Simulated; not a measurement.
**NiTe2: how the settings move a single-point run**

How sensitive is a single-point run of NiTe2 to its settings? A reference run comes first, then one run with altered input. The cell is built on a prototype (CdI2 type) and needn't be the phase found in nature.

Program: an electronic-structure code. Level of theory: reference: DFT, PBE, plane waves, PAW. These are calculated values, not measurements.

3 further runs of the same task are left out: 1 for a known fault of the program, 2 that didn't finish.

## Step 1: The structure to begin with

Symmetry: P-3m1, No. 164, trigonal system. Conventional cell: a = 3.844 Å, b = 3.844 Å, c = 5.313 Å, α = 90.00°, β = 90.00°, γ = 120.00°. Ni (site symmetry -3m) is surrounded by 6 Te at 2.57 Å. Around Te (site symmetry 3m) lie 3 Ni at 2.57 Å.

As a file:

```cif
data_structure
_symmetry_space_group_name_H-M 'P-3m1'
_symmetry_Int_Tables_number 164
_cell_length_a 3.8441
_cell_length_b 3.8441
_cell_length_c 5.3129
_cell_angle_alpha 90.000
_cell_angle_beta 90.000
_cell_angle_gamma 120.000
_cell_volume 67.99
loop_
_atom_site_label
_atom_site_type_symbol
_atom_site_symmetry_multiplicity
_atom_site_Wyckoff_symbol
_atom_site_fract_x
_atom_site_fract_y
_atom_site_fract_z
_atom_site_occupancy
Ni1 Ni 1 a 0.00000 0.00000 0.00000 1
Te1 Te 2 d 0.33333 0.66667 0.24526 1
```

## Step 2: Reference

File input.yaml:

```yaml
crystal:
  lattice:
    - [3.8441491714, 0.0, 0.0]
    - [-1.9220745857, 3.3291308383, 0.0]
    - [0.0, 0.0, 5.3128833827]
  atoms:
    - { symbol: Ni, position: [0.0, 0.0, 0.0] }
    - { symbol: Te, position: [0.3333333333, 0.6666666667, 0.245261659] }
    - { symbol: Te, position: [0.6666666667, 0.3333333333, 0.754738341] }
kpoints:
  mp_grid: { grid: [6, 6, 4] }
hamiltonian:
  xc: pbe
scf:
  occupations: { method: fermi_dirac, width: 0.02 }
  n_extra_bands: 4
output:
  forces: true
  stress: true
  eigenvalues: true
  write_density: true
  write_potential: true
  elf: true
  volumetric_format: npy
```

Command:

```
> dft run input.yaml --threads 4 --pin off --max-ram 3686MiB --backend cpu --events-out ev --progress --plain --runs-dir out
```

The log of the run:

```text
Warning: RAYON_NUM_THREADS=4 ignored (pool sized by the plan → 4); use --threads N
scf.n_extra_bands = 4 over 25 filled bands (N_el = 50.0): the run solves 29 bands
Engine: dft, x86_64-unknown-linux-gnu
Pseudopotentials: kind: paw
Pseudopotential: Ni, paw, valence charge 18, recommended cutoff 420 eV (normal), Ni.paw
Pseudopotential: Te, paw, valence charge 16, recommended cutoff 420 eV (normal), Te.paw
Functional definition: PBE
  parameter kappa = 0.804
  parameter beta = 0.06672455060314922
  exchange = pbe_x(kappa = kappa, mu = beta*pi^2/3)
  correlation = pbe_c(beta = beta)
Crystal: 3 atoms, lattice volume = 67.993 Å³
Basis set: ecut = 420 eV, 1313 PW (Γ), exchange–correlation on 54×54×72 points (8 copies of the dense FFT grid, shifted against one another)
Bands: 29, of which v1, the nominal top of the filled ones, is band 25 counted from 1 (24 counted from 0)
Symmetry: 12 space group operations
Space group: P-3m1 (ITA 164), of the structure as read, at distance tolerance 4.1e-5 Å
k-points: 24 of 144
Non-local potential: Ni, projectors of the file, l = 0: 3, l = 1: 2, l = 2: 3, l = 3: 1
Non-local potential: Te, projectors of the file, l = 0: 2, l = 1: 2, l = 2: 2, l = 3: 2
PAW form: soft (Blöchl's): semilocal exchange-correlation on the pseudo side does not see the compensation charge
PAW one-centre angular grid: Ni, 590 points (default); XC on 64 Gauss nodes
PAW one-centre angular grid: Te, 590 points (default); XC on 64 Gauss nodes
Initial density: superposition of atomic densities (neutral atoms: chi_scale 0, normalization atom), corrected by the library's trained network
Initial wavefunctions: pseudopotential atomic-orbital guess
Functional: x = pbe(κ = 0.804, μ = 0.2195149727645171), c = pbe(β = 0.06672455060314922)
SCF iter   1: F=—  HF=-19800.282737 eV  |F-HF|=—  |Δ(HF+E_count)|=         —  Δρ=3.54e-3  dr2=5.76e-3  ethr=1.77e-3  ⟨swp⟩=6.5  Hψ=2990  notcnv=0
preconditioner: auto → LDOS  [insulator: Δε(μ)=0.175 eV  Ē_g=7.534 eV  σ=0.020 eV  W_gap=0.61  n_scr=22 (ndim 8)  ℏωp=21.1 eV  f_vac=0.014  D(μ)=3.83/eV (n_scr^D=34)  ε∞_Penn≈8.9  β→1.0]
SCF iter   2: F=—  HF=-19800.282698 eV  |F-HF|=—  |Δ(HF+E_count)|=   3.90e-5  Δρ=1.79e-3  dr2=1.76e-3  ethr=1.15e-5  ⟨swp⟩=2.0  Hψ=1340  notcnv=0  defer=2
SCF iter   3: F=—  HF=-19800.282685 eV  |F-HF|=—  |Δ(HF+E_count)|=   1.34e-5  Δρ=8.04e-4  dr2=5.10e-4  ethr=3.52e-6  ⟨swp⟩=1.7  Hψ=734  notcnv=0  defer=2
SCF iter   4: F=—  HF=-19800.282648 eV  |F-HF|=—  |Δ(HF+E_count)|=   3.66e-5  Δρ=7.11e-4  dr2=2.39e-4  ethr=1.02e-6  ⟨swp⟩=2.2  Hψ=967  notcnv=0  defer=2
SCF iter   5: F=—  HF=-19800.282620 eV  |F-HF|=—  |Δ(HF+E_count)|=   2.75e-5  Δρ=2.06e-4  dr2=1.60e-5  ethr=4.78e-7  ⟨swp⟩=2.0  Hψ=844  notcnv=0  defer=2
SCF iter   6: F=—  HF=-19800.282605 eV  |F-HF|=—  |Δ(HF+E_count)|=   1.50e-5  Δρ=2.53e-5  dr2=2.92e-7  ethr=3.20e-8  ⟨swp⟩=2.0  Hψ=932  notcnv=0  defer=2
SCF iter   7: F=-19800.282606 eV  HF=-19800.282606 eV  |F-HF|=2.39e-9  |Δ(HF+E_count)|=   1.99e-7  Δρ=7.85e-6  dr2=4.40e-8  ethr=2.00e-10  ⟨swp⟩=10.3  Hψ=5398  notcnv=0
SCF 1 converged in 7 iterations: F = -19800.282606 eV  dr2 = 4.40e-8
SCF converged after 7 iterations
Free energy (F): -19800.282606 eV
Harris-Foulkes:  -19800.282606 eV  (|F-HF|=2.39e-9)
Internal energy: -19800.277859 eV  (E = F + TS)
E sigma→0 (E₀):  -19800.280232 eV
Entropy (-TS):   -0.004746 eV (-1.582 meV/atom)
Fermi energy:    12.426871 eV
--- Per-component energies (eV) ---
  E_band       = -814.307223
  E_kinetic    = 646.422503
  E_local      = -7084.668834  (includes V_loc(G=0)·N_el)
  E_nonlocal   = 17.392899
  E_hartree    = 3607.867380
  E_xc         = -334.167175
  E_vxc        = -318.782394  (∫ρ·V_xc dr)
  E_paw        = -10957.316624  (= ΣΔE_a)
  E_vpaw       = -1290.404892  (= ΣTr[D̂ρ^β])
  E_aug_tail   = 0.000167  (compensation charges beyond the density's cutoff)
  E_ewald      = -5695.808177
  E_smearing   = -0.004746  (= −TS)
  E_closure    = -0.000000  (closes the sum)
  Σ components = -19800.282606   (vs F -19800.282606, Δ=0.00e0)
--- Forces (eV/Å), atoms counted from 1 ---
  atom   1  Ni     0.00000000     0.00000000     0.00000000
  atom   2  Te     0.00000000     0.00000000     0.18390611
  atom   3  Te    -0.00000000    -0.00000000    -0.18390611
  max |Σ_I F_I| component: 2.78e-17 eV/Å
--- Stress (GPa, compression-positive) ---
        2.515944       0.000000       0.000000
        0.000000       2.515944       0.000000
        0.000000       0.000000       1.372698
  P = ⅓ Tr σ = 2.1349 GPa (21.349 kbar)
--- Band table (eV; the first three rows and the last of 24) ---
  k-point 0: bands = ["-91.1282", "-51.5523", "-51.5523", "-51.5040", "-24.8945", "-24.8945", "-24.8924", "-24.8900", "-24.8730", "-24.8730", "-24.8588", "-24.8588", "-24.8571", "-24.8571", "-1.4393", "1.8846", "6.2885", "8.7226", "8.7226", "10.1991", "10.1991", "10.6876", "12.6742", "12.6742", "13.4062", "13.4062", "14.6427", "16.0537", "17.9539"]
  k-point 1: bands = ["-91.1282", "-51.5523", "-51.5523", "-51.5040", "-24.8921", "-24.8920", "-24.8920", "-24.8902", "-24.8773", "-24.8773", "-24.8590", "-24.8590", "-24.8552", "-24.8552", "-1.1778", "1.1099", "7.4953", "8.7675", "8.7675", "10.1922", "10.1922", "10.6896", "12.3874", "12.3874", "13.2816", "13.7729", "13.7729", "16.3859", "18.2675"]
  k-point 2: bands = ["-91.1282", "-51.5523", "-51.5523", "-51.5040", "-24.8917", "-24.8906", "-24.8860", "-24.8860", "-24.8848", "-24.8848", "-24.8587", "-24.8587", "-24.8541", "-24.8541", "-0.7015", "0.2533", "8.8145", "8.8145", "9.1317", "10.1863", "10.1863", "10.6394", "11.5996", "12.1889", "12.1889", "14.0679", "14.0679", "16.9959", "17.8364"]
  k-point 23: bands = ["-91.1282", "-51.5528", "-51.5528", "-51.5039", "-24.8956", "-24.8956", "-24.8882", "-24.8821", "-24.8766", "-24.8766", "-24.8559", "-24.8543", "-24.8543", "-24.8526", "1.2538", "1.2538", "6.9343", "6.9343", "7.1448", "8.5732", "9.8434", "9.8434", "10.3385", "10.6307", "10.6307", "14.4437", "14.4437", "19.1685", "19.1685"]
```

It took 7.9 s on 4 threads of an x86-64 CPU, shared host; peak memory 0.42 GiB.

## Step 3: Changing settings: ecutwfc 350

input.yaml: that of step 2 with these lines changed.

```diff
@@ -20,5 +20,3 @@
   eigenvalues: true
-  write_density: true
-  write_potential: true
-  elf: true
-  volumetric_format: npy
+basis:
+  ecutwfc: 350
```

Command:

```
> dft run input.yaml --threads 4 --pin off --max-ram 3686MiB --backend cpu --events-out ev --progress --plain --runs-dir out
```

The log of the run:

```text
Warning: basis.ecutwfc = 350 eV is below the records' recommended 420 eV, and the density's cutoff is lower with it unless basis.ecutrho_ratio is high enough to keep the records' density cutoff: compare with a run at a higher cutoff
Warning: RAYON_NUM_THREADS=4 ignored (pool sized by the plan → 4); use --threads N
scf.n_extra_bands = 4 over 25 filled bands (N_el = 50.0): the run solves 29 bands
[... 9 set-up lines as earlier in the session ...]
Crystal: 3 atoms, lattice volume = 67.993 Å³
Basis set: ecut = 350 eV, 983 PW (Γ), exchange–correlation on 48×48×72 points (8 copies of the dense FFT grid, shifted against one another)
Bands: 29, of which v1, the nominal top of the filled ones, is band 25 counted from 1 (24 counted from 0)
[... 2 set-up lines as earlier in the session ...]
k-points: 24 of 144
[... 8 set-up lines as earlier in the session ...]
SCF iter   1: F=—  HF=-19800.261600 eV  |F-HF|=—  |Δ(HF+E_count)|=         —  Δρ=3.48e-3  dr2=5.52e-3  ethr=1.77e-3  ⟨swp⟩=6.7  Hψ=2956  notcnv=0
preconditioner: auto → LDOS  [insulator: Δε(μ)=0.175 eV  Ē_g=7.534 eV  σ=0.020 eV  W_gap=0.61  n_scr=22 (ndim 8)  ℏωp=21.1 eV  f_vac=0.015  D(μ)=3.83/eV (n_scr^D=34)  ε∞_Penn≈8.9  β→1.0]
SCF iter   2: F=—  HF=-19800.263217 eV  |F-HF|=—  |Δ(HF+E_count)|=   1.62e-3  Δρ=7.11e-3  dr2=2.40e-2  ethr=1.10e-5  ⟨swp⟩=2.0  Hψ=1583  notcnv=0  defer=2
SCF iter   3: F=—  HF=-19800.261415 eV  |F-HF|=—  |Δ(HF+E_count)|=   1.80e-3  Δρ=1.43e-3  dr2=1.99e-3  ethr=1.10e-5  ⟨swp⟩=2.1  Hψ=1267  notcnv=0  defer=2
SCF iter   4: F=—  HF=-19800.261561 eV  |F-HF|=—  |Δ(HF+E_count)|=   1.46e-4  Δρ=2.80e-3  dr2=3.77e-3  ethr=3.97e-6  ⟨swp⟩=2.0  Hψ=930  notcnv=0  defer=2
SCF iter   5: F=—  HF=-19800.261239 eV  |F-HF|=—  |Δ(HF+E_count)|=   3.22e-4  Δρ=6.09e-4  dr2=2.45e-4  ethr=3.97e-6  ⟨swp⟩=2.0  Hψ=883  notcnv=0  defer=2
SCF iter   6: F=—  HF=-19800.261227 eV  |F-HF|=—  |Δ(HF+E_count)|=   1.16e-5  Δρ=1.37e-4  dr2=9.03e-6  ethr=4.90e-7  ⟨swp⟩=1.0  Hψ=695  notcnv=0  defer=2
SCF iter   7: F=—  HF=-19800.261209 eV  |F-HF|=—  |Δ(HF+E_count)|=   1.83e-5  Δρ=3.55e-5  dr2=8.85e-7  ethr=1.81e-8  ⟨swp⟩=2.6  Hψ=1122  notcnv=0  defer=2
SCF iter   8: F=-19800.261209 eV  HF=-19800.261209 eV  |F-HF|=2.33e-8  |Δ(HF+E_count)|=   6.74e-8  Δρ=1.25e-5  dr2=6.27e-8  ethr=2.00e-10  ⟨swp⟩=3.9  Hψ=2902  notcnv=0
SCF 1 converged in 8 iterations: F = -19800.261209 eV  dr2 = 6.27e-8
SCF converged after 8 iterations
Free energy (F): -19800.261209 eV
Harris-Foulkes:  -19800.261209 eV  (|F-HF|=2.33e-8)
Internal energy: -19800.256448 eV  (E = F + TS)
E sigma→0 (E₀):  -19800.258829 eV
Entropy (-TS):   -0.004761 eV (-1.587 meV/atom)
Fermi energy:    12.424185 eV
--- Per-component energies (eV) ---
  E_band       = -814.461804
  E_kinetic    = 646.462606
  E_local      = -7086.390154  (includes V_loc(G=0)·N_el)
  E_nonlocal   = 19.165684
  E_hartree    = 3609.240011
  E_xc         = -334.119357
  E_vxc        = -318.719678  (∫ρ·V_xc dr)
  E_paw        = -10958.806209  (= ΣΔE_a)
  E_vpaw       = -1293.438033  (= ΣTr[D̂ρ^β])
  E_aug_tail   = -0.000852  (compensation charges beyond the density's cutoff)
  E_ewald      = -5695.808177
  E_smearing   = -0.004761  (= −TS)
  E_closure    = -0.000000  (closes the sum)
  Σ components = -19800.261209   (vs F -19800.261209, Δ=0.00e0)
--- Forces (eV/Å), atoms counted from 1 ---
  atom   1  Ni    -0.00000000     0.00000000     0.00000000
  atom   2  Te     0.00000000     0.00000000     0.18961373
  atom   3  Te    -0.00000000    -0.00000000    -0.18961373
  max |Σ_I F_I| component: 2.89e-19 eV/Å
--- Stress (GPa, compression-positive) ---
        2.551659       0.000000       0.000000
        0.000000       2.551659      -0.000000
        0.000000      -0.000000       1.405781
  P = ⅓ Tr σ = 2.1697 GPa (21.697 kbar)
--- Band table (eV; the first three rows and the last of 24) ---
  k-point 0: bands = ["-91.1381", "-51.5588", "-51.5588", "-51.5099", "-24.8979", "-24.8979", "-24.8958", "-24.8934", "-24.8766", "-24.8766", "-24.8623", "-24.8623", "-24.8606", "-24.8606", "-1.4407", "1.8827", "6.2878", "8.7221", "8.7221", "10.1981", "10.1981", "10.6869", "12.6739", "12.6739", "13.4027", "13.4027", "14.6417", "16.0543", "17.9554"]
  k-point 1: bands = ["-91.1381", "-51.5588", "-51.5588", "-51.5104", "-24.8957", "-24.8955", "-24.8955", "-24.8938", "-24.8808", "-24.8808", "-24.8625", "-24.8625", "-24.8587", "-24.8587", "-1.1791", "1.1082", "7.4946", "8.7669", "8.7669", "10.1909", "10.1909", "10.6878", "12.3867", "12.3867", "13.2803", "13.7696", "13.7696", "16.3857", "18.2722"]
  k-point 2: bands = ["-91.1381", "-51.5587", "-51.5587", "-51.5105", "-24.8952", "-24.8940", "-24.8895", "-24.8895", "-24.8883", "-24.8883", "-24.8621", "-24.8621", "-24.8575", "-24.8575", "-0.7026", "0.2514", "8.8141", "8.8141", "9.1309", "10.1850", "10.1850", "10.6379", "11.5980", "12.1880", "12.1880", "14.0644", "14.0644", "16.9971", "17.8424"]
  k-point 23: bands = ["-91.1381", "-51.5592", "-51.5592", "-51.5102", "-24.8990", "-24.8990", "-24.8917", "-24.8857", "-24.8801", "-24.8801", "-24.8593", "-24.8578", "-24.8578", "-24.8561", "1.2520", "1.2520", "6.9333", "6.9333", "7.1457", "8.5723", "9.8421", "9.8421", "10.3372", "10.6289", "10.6289", "14.4410", "14.4410", "19.1694", "19.1694"]
```

It took 6 s on 4 threads of an x86-64 CPU, shared host; peak memory 0.39 GiB.

Changing the cutoff moves the energy by +7.1 meV/atom. The lower cutoff gives the higher energy: the smaller basis describes the state less well. The log warns that the cutoff is under what these potentials recommend, so the shift is basis error.

## Step 4: All runs together

```
           run     ending  energy change  pressure (GPa)  gap (eV)  force (eV/Å)  cycles   time
     reference  converged              0             2.1      0.00          0.18       7  7.9 s
1: ecutwfc 350  converged  +7.1 meV/atom             2.2      0.00          0.19       8    6 s
```

Times don't compare one to one where runs were asked for different outputs or read a saved state (see the inputs); cycles may leave out searches for a lower state.

Residual by cycle in the longest SCF loop of each run; runs are numbered as in the table. The quantity is the density residual dr2, in eV.

```
cycle  reference    run 1
    1    0.00576  0.00552
    2    0.00176    0.024
    3     5.1e-4  0.00199
    4     2.4e-4  0.00377
    5     1.6e-5   2.4e-4
    6     2.9e-7   9.0e-6
    7     4.4e-8   8.8e-7
    8          -   6.3e-8
```

**Reading.** Changing the cutoff moves the energy by +7.1 meV/atom. The log warns that the cutoff is under what these potentials recommend, so the shift is basis error. Run 1 ran under the cutoff that the potentials recommend, as the log warns, so basis error is mixed into its values. The reference leaves spin out although Ni can carry a moment, so its state need not be the lowest.
